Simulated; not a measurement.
## Mg started on a Cd site in chalcopyrite CdSiP2, 64 atoms, charge −1

Theory: DFT, PBEsol, PAW, plane waves.

Command:

```sh
dft run in.yaml --threads 8 --pin off --max-ram 118750MiB --runs-dir r --events-out ev --progress --plain --backend cuda --devices 0,
```

The input less its lattice and atoms (starting moments on atoms near the defect: 1 μB in all):

```yaml
crystal:
  symmetry: { detect: false }
kpoints:
  mp_grid: { grid: [1, 1, 1], shift: [0.25, 0.25, 0.25] }
hamiltonian:
  xc: pbesol
total_charge: -1
magnetization:
  spin_polarized: true
scf:
  occupations: { method: fermi_dirac, width: 0.01 }
relax:
  f_tol: 0.03
  max_steps: 80
  escape_saddle: false
  adjacent_minimum: "off"
output:
  forces: true
  eigenvalues: true
  populations: true
  charged_corrections: { epsilon: 10 }
```

Start:

```
Cd Mg Si P
1.0
    11.28946   -0.00006   -0.00003
    -0.00006   11.28946   -0.00003
    -0.00003   -0.00003   10.50063
Cd Mg Si P
15 1 16 32
Direct
  0.00263 0.99946 0.99751
  0.99800 0.50043 0.00243
  0.50216 0.00075 0.99971
  0.49854 0.50001 0.99884
  0.99984 0.24867 0.25284
  0.99628 0.75066 0.25089
  0.50166 0.75131 0.24869
  0.24895 0.00105 0.75139
  0.24896 0.49835 0.74999
  0.75179 0.00089 0.74683
  0.74875 0.49953 0.74502
  0.25228 0.24864 0.49753
  0.24896 0.74710 0.50315
  0.74950 0.24988 0.49865
  0.75066 0.75042 0.50226
  0.49987 0.24819 0.25110
  0.99825 0.00196 0.50104
  0.00080 0.50124 0.49871
  0.49555 0.99781 0.49975
  0.49880 0.49783 0.50150
  0.24936 0.00030 0.24794
  0.25073 0.50132 0.25148
  0.75049 0.00176 0.25096
  0.74618 0.49767 0.24863
  0.25117 0.25249 0.99929
  0.24709 0.74961 0.99859
  0.75311 0.24980 0.00090
  0.75123 0.74878 0.00019
  0.99904 0.25395 0.75181
  0.99894 0.74862 0.74770
  0.49839 0.25035 0.74855
  0.50228 0.75018 0.74971
  0.14448 0.12468 0.12642
  0.14440 0.62527 0.12241
  0.64336 0.12436 0.12618
  0.64634 0.62541 0.12607
  0.10159 0.12304 0.62308
  0.10894 0.62555 0.62475
  0.60321 0.12920 0.62155
  0.60243 0.62451 0.62261
  0.35296 0.37650 0.12540
  0.35427 0.87445 0.12158
  0.85312 0.37533 0.12403
  0.85479 0.87672 0.12421
  0.37941 0.10429 0.37742
  0.37685 0.60301 0.37289
  0.87401 0.10421 0.37353
  0.87631 0.60575 0.37432
  0.12729 0.39361 0.37426
  0.12365 0.89563 0.37443
  0.62092 0.39686 0.37493
  0.62417 0.89777 0.37418
  0.12226 0.35251 0.87512
  0.12926 0.85383 0.87138
  0.62358 0.35104 0.87063
  0.62281 0.85453 0.87626
  0.39802 0.37517 0.62563
  0.39617 0.87569 0.62629
  0.89404 0.37413 0.62629
  0.89776 0.87661 0.62592
  0.37627 0.14772 0.87460
  0.37454 0.64575 0.87484
  0.87356 0.14703 0.87376
  0.87427 0.64499 0.87415
```

Steps:

```json
{"step": "start", "energy less the first (eV)": "0.000", "largest force component (eV/Å)": "0.932"}
{"step": "1", "energy less the first (eV)": "-0.398", "largest force component (eV/Å)": "0.391"}
{"step": "2", "energy less the first (eV)": "-0.451", "largest force component (eV/Å)": "0.051"}
{"step": "3", "energy less the first (eV)": "-0.453", "largest force component (eV/Å)": "0.011"}
```

A structure on the way, about -0.40 eV from the start:

```
Cd Mg Si P
1.0
    11.28946   -0.00006   -0.00003
    -0.00006   11.28946   -0.00003
    -0.00003   -0.00003   10.50063
Cd Mg Si P
15 1 16 32
Cartesian
  0.0111 11.2865 10.4927
  11.2861 5.6583 0.0175
  5.6685 0.0111 0.0047
  5.6363 5.6391 0.0002
  0.0017 2.8159 2.6354
  11.2721 8.4796 2.6359
  5.6521 8.4738 2.6180
  2.8166 0.0085 7.8819
  2.8124 5.6428 7.8844
  8.4617 0.0099 7.8699
  8.4550 5.6437 7.8524
  2.8434 2.8168 5.2301
  2.8061 8.4624 5.2658
  8.4490 2.8202 5.2534
  8.4730 8.4644 5.2541
  5.6418 2.8052 2.6299
  0.0026 0.0134 5.2550
  0.0020 5.6502 5.2247
  5.6221 11.2688 5.2281
  5.6332 5.6350 5.2450
  2.8084 11.2883 2.6002
  2.8300 5.6514 2.6193
  8.4689 11.2889 2.6279
  8.4415 5.6410 2.6010
  2.8360 2.8378 10.4842
  2.8104 8.4676 10.4906
  8.4882 2.8249 10.4895
  8.4767 8.4644 10.4812
  11.2862 2.8452 7.8773
  11.2766 8.4747 7.8568
  5.6471 2.8332 7.8703
  5.6473 8.4701 7.8629
  1.6472 1.4162 1.3068
  1.6395 7.0790 1.3177
  7.3038 1.4308 1.3346
  7.2944 7.0625 1.2978
  1.1723 1.4095 6.5446
  1.1700 7.0474 6.5633
  6.7975 1.3977 6.5629
  6.8028 7.0514 6.5439
  3.9960 4.2132 1.3262
  3.9953 9.8695 1.2979
  9.6331 4.2238 1.3100
  9.6394 9.8759 1.3003
  4.2457 1.1570 3.9299
  4.2178 6.8229 3.9320
  9.8598 1.1675 3.9383
  9.8712 6.8158 3.9278
  1.4265 4.4653 3.9298
  1.4152 10.1149 3.9434
  7.0371 4.4800 3.9239
  7.0674 10.1027 3.9441
  1.3888 3.9922 9.1859
  1.4121 9.6359 9.1836
  7.0375 4.0011 9.1810
  7.0426 9.6385 9.1733
  4.4758 4.2445 6.5750
  4.4690 9.8860 6.5587
  10.1149 4.2350 6.5597
  10.1108 9.8952 6.5633
  4.2461 1.6548 9.1816
  4.2363 7.2902 9.1917
  9.8860 1.6487 9.1893
  9.8772 7.2891 9.1732
```

End:

```
Cd Mg Si P
1.0
    11.28946   -0.00006   -0.00003
    -0.00006   11.28946   -0.00003
    -0.00003   -0.00003   10.50063
Cd Mg Si P
15 1 16 32
Direct
  0.99994 0.99989 0.00001
  0.00032 0.50107 0.00060
  0.50124 0.00183 0.00218
  0.49951 0.49869 0.00164
  0.00009 0.25033 0.25044
  0.99955 0.75044 0.25039
  0.50004 0.75023 0.25017
  0.24991 0.00072 0.75054
  0.25001 0.50028 0.75030
  0.74942 0.00056 0.75026
  0.74974 0.49989 0.74999
  0.25160 0.24980 0.49840
  0.24948 0.75053 0.50063
  0.74841 0.25098 0.49868
  0.75062 0.75002 0.50053
  0.49880 0.24906 0.24995
  0.00022 0.00051 0.49868
  0.00018 0.49988 0.49840
  0.49992 0.99923 0.49840
  0.50023 0.50056 0.49835
  0.24924 0.99987 0.24841
  0.24971 0.50077 0.24857
  0.74999 0.99997 0.24867
  0.74975 0.50026 0.24849
  0.24984 0.25043 0.99862
  0.25023 0.75021 0.99852
  0.75040 0.25020 0.99852
  0.74985 0.74995 0.99848
  0.00023 0.25042 0.74801
  0.99974 0.75033 0.74855
  0.49999 0.25029 0.74846
  0.49988 0.75029 0.74928
  0.14563 0.12547 0.12470
  0.14589 0.62637 0.12541
  0.64713 0.12789 0.12752
  0.64587 0.62533 0.12466
  0.10417 0.12482 0.62356
  0.10301 0.62384 0.62457
  0.60291 0.12386 0.62393
  0.60333 0.62435 0.62466
  0.35302 0.37274 0.12653
  0.35343 0.87428 0.12426
  0.85376 0.37440 0.12419
  0.85322 0.87373 0.12435
  0.37494 0.10220 0.37288
  0.37344 0.60407 0.37479
  0.87362 0.10356 0.37464
  0.87387 0.60329 0.37441
  0.12565 0.39640 0.37511
  0.12481 0.89621 0.37504
  0.62328 0.39665 0.37242
  0.62578 0.89563 0.37528
  0.12347 0.35396 0.87446
  0.12386 0.85338 0.87418
  0.62377 0.35346 0.87461
  0.62350 0.85413 0.87520
  0.39621 0.37576 0.62479
  0.39580 0.87535 0.62559
  0.89563 0.37511 0.62407
  0.89615 0.87604 0.62526
  0.37555 0.14640 0.87545
  0.37574 0.64563 0.87575
  0.87567 0.14616 0.87456
  0.87506 0.64619 0.87469
```

Self-consistency was reached.

Time: 8.3 s of wall time on one NVIDIA GB300 with 8 processor threads, on a host shared with other runs; peak host memory 2.2 GiB.

Question: How much energy did the relaxation gain, and which atom moved most?

Answer: 0.45 eV in 3 steps, from a start with small random displacements; atom 45 (P) moved 0.07 Å, the median atom 0.03 Å (drift of the whole cell removed).

The moment started at 1 μB and ended at 0.9 μB; no other spin state is shown. The one k point has no symmetry partners, which can distort the end along one axis.
